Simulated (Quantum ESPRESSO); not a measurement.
# MgO (Periclase): modes at Γ and the response to a field, part 2 of 4

Aim: the zone-centre modes of MgO (Periclase).

Quantum ESPRESSO 7.5; DFT LDA, scalar-relativistic, plane waves, GBRV ultrasoft pseudopotentials.

So far. Step 2 (A probe with smearing): A gap of 4.6 eV opens on this mesh, so the crystal is taken as an insulator; the start stands at -6.2 GPa. Step 4 (Self-consistent run for the response): The cell stands at -0.11 GPa, close enough for phonons.

The database entry behind the starting cell differs from later determinations by our own check (about 0.1 % long), so it need not match the best structure at ambient conditions.

### 5. Linear response at Γ

At q = 0 one unit cell holds all displacements; symmetry groups them into irreducible representations that are solved one by one. The response to a field gives ε∞ and the Born charges, which polar modes need.

Contents of ph.in:

```
phonons
&inputph
   prefix = 'x'
   outdir = './tmp'
   fildyn = 'g.dyn'
   tr2_ph = 1.0d-18
   epsil = .true.
/
0.000000000000 0.000000000000 0.000000000000
```

The run is started by

```bash
> OMP_NUM_THREADS=1 mpirun -n 4 ph.x -nk 4 -in ph.in > ph.out
```

Output:

```text
[banners, grids, parts of the stress and lines that vanish by symmetry left out]
[banner, memory and clock lines left out]
Program PHONON v.7.5

     ./tmp/x.save/

     IMPORTANT: XC functional enforced from input :
     Exchange-correlation= PZ
                           (   1   1   0   0   0   0   0)
     Any further DFT definition will be discarded
     Please, verify this is what you really want

     G-vector sticks info

     Check: negative core charge=   -0.000001
     Reading collected, re-writing distributed wavefunctions in ./tmp/

     Number and degeneracy of irreps per q-point
       N         xq(1)         xq(2)         xq(3)   N irreps
       1   0.000000000   0.000000000   0.000000000       2
        3   3

     Calculation of q =    0.0000000   0.0000000   0.0000000

     phonons

     bravais-lattice index     =            0
     lattice parameter (alat)  =       5.5626  a.u.
     unit-cell volume          =     121.7097 (a.u.)^3
     number of atoms/cell      =            2
     number of atomic types    =            2
     kinetic-energy cut-off    =      55.0000  Ry
     charge density cut-off    =     440.0000  Ry
     convergence threshold     =      1.0E-18
     beta                      =       0.7000
     number of iterations used =            4
     Exchange-correlation= PZ
                           (   1   1   0   0   0   0   0)

     celldm(1)=    5.56263  celldm(2)=    0.00000  celldm(3)=    0.00000
     celldm(4)=    0.00000  celldm(5)=    0.00000  celldm(6)=    0.00000

     crystal axes: (cart. coord. in units of alat)
               a(1) = ( -0.7071  0.0000  0.7071 )
               a(2) = (  0.0000  0.7071  0.7071 )
               a(3) = ( -0.7071  0.7071  0.0000 )

     reciprocal axes: (cart. coord. in units 2 pi/alat)
               b(1) = ( -0.7071 -0.7071  0.7071 )
               b(2) = (  0.7071  0.7071  0.7071 )
               b(3) = ( -0.7071  0.7071 -0.7071 )

     Atoms inside the unit cell:

     Cartesian axes

     site n.  atom      mass           positions (alat units)
        1  Mg     24.3050   tau(    1) = (    0.00000    0.00000    0.00000  )
        2  O      15.9990   tau(    2) = (   -0.70711    0.70711    0.70711  )

     Computing dynamical matrix for
                    q = (   0.0000000   0.0000000   0.0000000 )

     49 Sym.Ops. (with q -> -q+G )

     G cutoff =  344.8682  (  18907 G-vectors)     FFT grid: ( 40, 40, 40)
     G cutoff =  172.4341  (   6735 G-vectors)  smooth grid: ( 27, 27, 27)
     number of k points=    72
                       cart. coord. in units 2pi/alat
        k(    1) = (   0.0000000   0.0000000   0.0000000), wk =   0.0011574
        k(    2) = (  -0.0589256   0.0589256  -0.0589256), wk =   0.0092593
        k(    3) = (  -0.1178511   0.1178511  -0.1178511), wk =   0.0092593
        [... further k-points left out ...]

     PseudoPot. # 1 for Mg read from file:
     ./pseudo/Mg.upf
     Pseudo is Ultrasoft, Zval = 10.0
     Using radial grid of  821 points,  7 beta functions with:
                l(1) =   0
                l(2) =   0
                l(3) =   0
                l(4) =   1
                l(5) =   1
                l(6) =   2
                l(7) =   2
     Q(r) pseudized with  8 coefficients,  rinner =    1.200   1.200   1.200
                                                       1.200   1.200

     PseudoPot. # 2 for O  read from file:
     ./pseudo/O.upf
     Pseudo is Ultrasoft + core correction, Zval =  6.0
     Using radial grid of  737 points,  5 beta functions with:
                l(1) =   0
                l(2) =   0
                l(3) =   1
                l(4) =   1
                l(5) =   2
     Q(r) pseudized with  8 coefficients,  rinner =    0.900   0.900   0.900
                                                       0.900   0.900

     Mode symmetry, O_h (m-3m)  point group:

     Electric field:
     Dielectric constant
     Born effective charges as d Force / d E

     Atomic displacements:
     There are    2 irreducible representations

     Representation     1      3 modes -  To be done

     Representation     2      3 modes -  To be done

     Alpha used in Ewald sum =   2.8000

     Electric Fields Calculation

      iter #   1   av.it.:   6.2
      thresh= 1.000E-02 alpha_mix =  0.700 |ddv_scf|^2 =  1.354E-08

      iter #   2   av.it.:  11.5
      thresh= 1.164E-05 alpha_mix =  0.700 |ddv_scf|^2 =  1.309E-10

      iter #   3   av.it.:  11.5
      thresh= 1.144E-06 alpha_mix =  0.700 |ddv_scf|^2 =  8.446E-12

      iter #   4   av.it.:  11.6
      thresh= 2.906E-07 alpha_mix =  0.700 |ddv_scf|^2 =  7.676E-14

      iter #   5   av.it.:  11.5
      thresh= 2.770E-08 alpha_mix =  0.700 |ddv_scf|^2 =  3.803E-16

      iter #   6   av.it.:  11.6
      thresh= 1.950E-09 alpha_mix =  0.700 |ddv_scf|^2 =  6.425E-19

     End of electric fields calculation

          Dielectric constant in cartesian axis

          (       3.187739194       0.000000000       0.000000000 )
          (       0.000000000       3.187739194      -0.000000000 )
          (       0.000000000      -0.000000000       3.187739194 )

          Effective charges (d Force / dE) in cartesian axis without acoustic sum rule applied (asr)

           atom    1  Mg    Mean Z*:        1.97248
      Ex  (        1.97248       -0.00000        0.00000 )
      Ey  (       -0.00000        1.97248        0.00000 )
      Ez  (       -0.00000       -0.00000        1.97248 )
           atom    2  O     Mean Z*:       -1.96984
      Ex  (       -1.96984       -0.00000        0.00000 )
      Ey  (       -0.00000       -1.96984        0.00000 )
      Ez  (        0.00000        0.00000       -1.96984 )

          Effective charges Sum: Mean:        0.00264
              0.00264       -0.00000       -0.00000
             -0.00000        0.00264        0.00000
              0.00000        0.00000        0.00264

          Effective charges (d Force / dE) in cartesian axis with asr applied:
           atom    1  Mg    Mean Z*:        1.97116
      E*x (        1.97116       -0.00000        0.00000 )
      E*y (       -0.00000        1.97116       -0.00000 )
      E*z (       -0.00000       -0.00000        1.97116 )
           atom    2  O     Mean Z*:       -1.97116
      E*x (       -1.97116        0.00000       -0.00000 )
      E*y (        0.00000       -1.97116        0.00000 )
      E*z (        0.00000        0.00000       -1.97116 )

     Representation #   1 modes #   1   2   3

     Self-consistent Calculation

      iter #   1   av.it.:   6.8
      thresh= 1.000E-02 alpha_mix =  0.700 |ddv_scf|^2 =  8.433E-07

      iter #   2   av.it.:  11.7
      thresh= 9.183E-05 alpha_mix =  0.700 |ddv_scf|^2 =  2.088E-09

      iter #   3   av.it.:  11.8
      thresh= 4.569E-06 alpha_mix =  0.700 |ddv_scf|^2 =  7.466E-12

      iter #   4   av.it.:  12.0
      thresh= 2.732E-07 alpha_mix =  0.700 |ddv_scf|^2 =  6.314E-14

      iter #   5   av.it.:  12.0
      thresh= 2.513E-08 alpha_mix =  0.700 |ddv_scf|^2 =  9.814E-16

      iter #   6   av.it.:  12.2
      thresh= 3.133E-09 alpha_mix =  0.700 |ddv_scf|^2 =  2.039E-18

      iter #   7   av.it.:  12.6
      thresh= 1.428E-10 alpha_mix =  0.700 |ddv_scf|^2 =  9.287E-20

     End of self-consistent calculation

     Convergence has been achieved

     Representation #   2 modes #   4   5   6

     Self-consistent Calculation

      iter #   1   av.it.:   7.4
      thresh= 1.000E-02 alpha_mix =  0.700 |ddv_scf|^2 =  3.564E-06

      iter #   2   av.it.:  11.9
      thresh= 1.888E-04 alpha_mix =  0.700 |ddv_scf|^2 =  2.777E-08

      iter #   3   av.it.:  12.3
      thresh= 1.666E-05 alpha_mix =  0.700 |ddv_scf|^2 =  8.243E-11

      iter #   4   av.it.:  12.7
      thresh= 9.079E-07 alpha_mix =  0.700 |ddv_scf|^2 =  4.856E-12

      iter #   5   av.it.:  12.7
      thresh= 2.204E-07 alpha_mix =  0.700 |ddv_scf|^2 =  2.823E-14

      iter #   6   av.it.:  11.7
      thresh= 1.680E-08 alpha_mix =  0.700 |ddv_scf|^2 =  2.812E-17

      iter #   7   av.it.:  12.2
      thresh= 5.303E-10 alpha_mix =  0.700 |ddv_scf|^2 =  1.725E-18

      iter #   8   av.it.:  12.5
      thresh= 1.313E-10 alpha_mix =  0.700 |ddv_scf|^2 =  1.279E-21

     End of self-consistent calculation

     Convergence has been achieved

     Number of q in the star =    1
     List of q in the star:
          1   0.000000000   0.000000000   0.000000000

          Dielectric constant in cartesian axis

          (       3.187739194       0.000000000       0.000000000 )
          (       0.000000000       3.187739194      -0.000000000 )
          (       0.000000000      -0.000000000       3.187739194 )

          Effective charges (d Force / dE) in cartesian axis without acoustic sum rule applied (asr)

           atom    1  Mg    Mean Z*:        1.97248
      Ex  (        1.97248       -0.00000        0.00000 )
      Ey  (       -0.00000        1.97248        0.00000 )
      Ez  (       -0.00000       -0.00000        1.97248 )
           atom    2  O     Mean Z*:       -1.96984
      Ex  (       -1.96984       -0.00000        0.00000 )
      Ey  (       -0.00000       -1.96984        0.00000 )
      Ez  (        0.00000        0.00000       -1.96984 )

          Effective charges Sum: Mean:        0.00264
              0.00264       -0.00000       -0.00000
             -0.00000        0.00264        0.00000
              0.00000        0.00000        0.00264

          Effective charges (d Force / dE) in cartesian axis with asr applied:
           atom    1  Mg    Mean Z*:        1.97116
      E*x (        1.97116       -0.00000        0.00000 )
      E*y (       -0.00000        1.97116       -0.00000 )
      E*z (       -0.00000       -0.00000        1.97116 )
           atom    2  O     Mean Z*:       -1.97116
      E*x (       -1.97116        0.00000       -0.00000 )
      E*y (        0.00000       -1.97116        0.00000 )
      E*z (        0.00000        0.00000       -1.97116 )

     Diagonalizing the dynamical matrix

     q = (    0.000000000   0.000000000   0.000000000 )

 **************************************************************************
     freq (    1) =      -0.428762 [THz] =     -14.301958 [cm-1]
     freq (    2) =      -0.428762 [THz] =     -14.301958 [cm-1]
     freq (    3) =      -0.428762 [THz] =     -14.301958 [cm-1]
     freq (    4) =      12.245876 [THz] =     408.478447 [cm-1]
     freq (    5) =      12.245876 [THz] =     408.478447 [cm-1]
     freq (    6) =      12.245876 [THz] =     408.478447 [cm-1]
 **************************************************************************

     Mode symmetry, O_h (m-3m)  point group:

     freq (   1-   3) =        -14.3  [cm-1]   --> T_1u G_15  G_4- I
     freq (   4-   6) =        408.5  [cm-1]   --> T_1u G_15  G_4- I
```

Run time: 63 s. Hardware: 4 MPI ranks of Arm Neoverse V2, shared host.

Numbers from this step:

```
miss of the charge sum rule                                       : 0.002640 e
largest acoustic frequency at the zone centre before the sum rule : -14.3 cm⁻¹
highest optical zone-centre mode (no LO-TO term)                  : 408.5 cm⁻¹
lowest optical zone-centre mode                                   : 408.5 cm⁻¹
mean high-frequency dielectric constant                           : 3.188
largest Born charge in size (third of the trace)                  : 1.972 e
```

Born charge (rows field, columns displacement), before the sum rule (e), principal values of the symmetric part by kind of site:

| atom | atoms with these values | low | middle | high | mean |
| --- | --- | --- | --- | --- | --- |
| Mg1 | 1 | 1.97 | 1.97 | 1.97 | 1.97 |
| O2 | 1 | -1.97 | -1.97 | -1.97 | -1.97 |

In full for Mg1:

```
1.97 0.00 0.00
0.00 1.97 0.00
0.00 0.00 1.97
```

High-frequency dielectric tensor:

```
3.19 0.00 0.00
0.00 3.19 0.00
0.00 0.00 3.19
```

The acoustic modes at Γ come out as far as 14.3 cm⁻¹ from zero, where they should vanish, a sizeable error of basis and grid; the Born charges miss their sum rule by 0.0026 e, which is good.

### 6. Modes with the sum rule

A rigid shift of the crystal must cost nothing, but grids and finite bases break this; the acoustic sum rule is imposed before the matrix is diagonalised again. With Born charges the intensities follow, and the static dielectric tensor.

Contents of dynmat.in:

```
&input
   fildyn = 'g.dyn'
   asr = 'simple'
   fileig = 'dynmat.eig'
   lperm = .true.
/
```

The run is started by

```bash
> dynmat.x -in dynmat.in > dynmat.out
```

Output:

```text
[banner, memory and clock lines left out]
Program DYNMAT v.7.5

     Reading Dynamical Matrix from file g.dyn
     ...Force constants read
     ...epsilon and Z* read
     A direction for q was not specified:TO-LO splitting will be absent

     Polarizability (A^3 units)
     multiply by 0.578287 for Clausius-Mossotti correction
         3.139890    0.000000    0.000000
         0.000000    3.139890   -0.000000
         0.000000   -0.000000    3.139890

     IR activities are in (D/A)^2/amu units

# mode   [cm-1]    [THz]      IR
    1     -0.00   -0.0000    0.0000
    2     -0.00   -0.0000    0.0000
    3      0.00    0.0000    0.0000
    4    408.73   12.2534    9.2912
    5    408.73   12.2534    9.2912
    6    408.73   12.2534    9.2912

Electronic dielectric permittivity tensor (relative, adimensional)
         3.187739    0.000000    0.000000
         0.000000    3.187739   -0.000000
         0.000000   -0.000000    3.187739

 ... with zone-center polar mode contributions
         9.764683    0.000000   -0.000000
         0.000000    9.764683    0.000000
        -0.000000    0.000000    9.764683
```

Run time: 0.47 s. Hardware: 1 thread.

Numbers from this step:

* highest optical zone-centre mode (no LO-TO term): 408.7 cm⁻¹
* lowest optical zone-centre mode: 408.7 cm⁻¹
* mean static dielectric constant: 9.765

Unit eigenvectors of the mass-weighted matrix after the sum rule; no LO-TO term. The modes at Γ (shares of kinetic energy by element, %):

| mode | frequency (cm⁻¹) | symmetry | Mg % | O % |
| --- | --- | --- | --- | --- |
| 1 | 0.0 | acoustic | 60 | 40 |
| 2 | 0.0 | acoustic | 60 | 40 |
| 3 | 0.0 | acoustic | 60 | 40 |
| 4 | 408.7 | T1u | 40 | 60 |
| 5 | 408.7 | T1u | 40 | 60 |
| 6 | 408.7 | T1u | 40 | 60 |

Displacements in mode 5 (408.7 cm⁻¹), the largest set to 1:
```
Mg1  0.00  0.00 -0.66
O2   0.00  0.00  1.00
```

Degenerate modes summed, no LO-TO term. Infrared lines, with heights relative to the strongest:

| position (cm⁻¹) | lines merged | label | IR intensity, relative |
| --- | --- | --- | --- |
| 409 | 3 | T1u | 100 |

Static dielectric tensor (ions relaxed, fixed cell):

```
9.76 0.00 0.00
0.00 9.76 0.00
0.00 0.00 9.76
```

The rule moves no optical mode by more than 0.3 cm⁻¹.

### 7. The LO-TO splitting (1 0 0)

A longitudinal polar mode sets up a macroscopic field that stiffens it; the term hangs on the direction from which q goes to zero.

Contents of dynmat.in:

```
&input
   fildyn = 'g.dyn'
   asr = 'simple'
   fileig = 'dynmat.eig'
   q(1) = 1.0
   q(2) = 0.0
   q(3) = 0.0
/
```

The run is started by

```bash
> dynmat.x -in dynmat.in > dynmat.out
```

Output:

```text
[banner, memory and clock lines left out]
Program DYNMAT v.7.5

     Reading Dynamical Matrix from file g.dyn
     ...Force constants read
     ...epsilon and Z* read

     Polarizability (A^3 units)
     multiply by 0.578287 for Clausius-Mossotti correction
         3.139890    0.000000    0.000000
         0.000000    3.139890   -0.000000
         0.000000   -0.000000    3.139890

     IR activities are in (D/A)^2/amu units

# mode   [cm-1]    [THz]      IR
    1     -0.00   -0.0000    0.0000
    2     -0.00   -0.0000    0.0000
    3      0.00    0.0000    0.0000
    4    408.73   12.2534    9.2912
    5    408.73   12.2534    9.2912
    6    715.36   21.4459    9.2912
```

Elapsed: 0.47 s, on 1 thread.

This step gave:

- highest mode moved by the LO-TO term: 715.4 cm⁻¹

Zone-centre frequencies as printed; negative means imaginary. Modes:

| mode | frequency (cm⁻¹) |
| --- | --- |
| 1 | 0 |
| 2 | 0 |
| 3 | 0 |
| 4 | 408.7 |
| 5 | 408.7 |
| 6 | 715.4 |

The field moves one mode, from 409 to 715 cm⁻¹; the others stay.

### 8. Ground state, volume × 0.94

Bonds stiffen under compression, so frequencies follow the volume; the atoms are not relaxed anew.

Contents of scf.in:

```
&control
   calculation = 'scf'
   prefix = 'x'
   outdir = './tmp'
   pseudo_dir = './pseudo'
   tprnfor = .true.
   tstress = .true.
/
&system
   ibrav = 0
   nat = 2
   ntyp = 2
   ecutwfc = 55.0
   ecutrho = 440.0
   occupations = 'fixed'
   nbnd = 10
/
&electrons
   conv_thr = 1.0d-12
   mixing_beta = 0.7
   electron_maxstep = 100
/
ATOMIC_SPECIES
 Mg     24.3050  Mg.upf
 O      15.9990  O.upf
CELL_PARAMETERS angstrom
    -2.038960733    0.000000000    2.038960733
     0.000000000    2.038960733    2.038960733
    -2.038960733    2.038960733    0.000000000
ATOMIC_POSITIONS crystal
 Mg     0.000000000   0.000000000   0.000000000
 O      0.500000000   0.500000000   0.500000000
K_POINTS automatic
 12 12 12 0 0 0
```

The run is started by

```bash
> OMP_NUM_THREADS=1 mpirun -n 4 pw.x -nk 4 -in scf.in > scf.out
```

Output:

```text
[banners, grids, parts of the stress and lines that vanish by symmetry left out]
[banner, memory and clock lines left out]
Program PWSCF v.7.5

[...]
kinetic-energy cutoff     =      55.0000  Ry
     charge density cutoff     =     440.0000  Ry
     scf convergence threshold =      1.0E-12
[...]
Exchange-correlation= SLA  PZ   NOGX NOGC
                           (   1   1   0   0   0   0   0)
[...]
48 Sym. Ops., with inversion, found
[...]
number of k points=    72
[...]
End of self-consistent calculation
[...]
highest occupied, lowest unoccupied level (ev):     8.6975   14.3823
!    total energy              =    -157.62204748 Ry
[...]
convergence has been achieved in  10 iterations
[...]
atom    1 type  1   force =     0.00000000    0.00000000    0.00000000
     atom    2 type  2   force =     0.00000000    0.00000000    0.00000000
     Total force =     0.000000     Total SCF correction =     0.000000
[...]
total   stress  (Ry/bohr**3)                   (kbar)     P=      120.09
[...]
XML data file, charge density, pseudopotentials, collected wavefunctions
```

Elapsed: 2.9 s, on 4 MPI ranks; 11 s of CPU time.

Numbers from this step:

```yaml
volume_per_atom: 8.477 Å³
pressure: 12.01 GPa
gap_on_the_k_mesh: 5.685 eV
```

(Continued in part 3 of 4.)

[Host names and launcher messages were left out of these logs when they were recorded.]

[Logs are printed without paths, hosts, clocks, repeated set-up lines and the standing remarks that a program may print on its own settings, such as how far it seeks lower states.]

[Hosts, paths, dates, database ids (printed as entryN), source tags and the programs' standing remarks are cut or masked in the printed files.]
